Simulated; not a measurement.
**Formation energy of YSe (PbO-type structure)**

Method: PBE, scalar-relativistic; no spin polarisation; PAW, 420 eV, 8×8×6 k-mesh, Gaussian smearing of 0.05 eV. The datasets are the program's generated set soft_2.

The start was a prototype's sites filled with these elements. The Crystallography Open Database lists the compound in space group Fm-3m (rock salt), so this is a trial structure.

Symmetry: P4/nmm, No. 129, tetragonal system. Conventional cell: a = 5.562 Å, b = 5.562 Å, c = 3.938 Å, α = 90.00°, β = 90.00°, γ = 90.00°. Around Y (site symmetry 4mm) lie 4 Se at 2.81 Å. Around Se (site symmetry -4m2) lie 4 Y at 2.81 Å. (Neighbours are counted to 15 % beyond the shortest distance.)

The elements were computed in their standard states with the same datasets, cutoff and functional. Total energies depend on the potentials used, so only differences within one code and one set of settings carry meaning.

Energy of the relaxed cell (4 atoms, smearing extrapolated to zero): -18640.627 eV. Elements, in eV/atom: Y -3848.670, Se -5469.079.

Task: What is the formation energy?

Result: [-18640.627 − (2 × -3848.670 + 2 × -5469.079)] / 4 = -1.28 eV/atom, or -124 kJ per mole of atoms.

The value is for 0 K, without zero-point energy. Uncorrected semilocal values for oxides, chalcogenides and halides often miss by tenths of an eV an atom. A negative value shows stability against the elements alone, not against other compounds or structures.

A formal count (Y³⁺, Se²⁻) leaves 1 electron a formula unit beyond the anions' closed shells. It goes into the bands above the anion p states, which fits the metal found.

Run time: the PBE single point behind this (4 atoms in its input) took 42 s of wall time on 2 threads of Arm Neoverse V2, with a peak memory of 0.69 GiB. Command: `dft run input.yaml --threads 2 --pin off --max-ram 2662MiB --backend cpu --events-out ev --progress --plain --runs-dir out`. The host was shared, so the time is rough. The program was a development build.
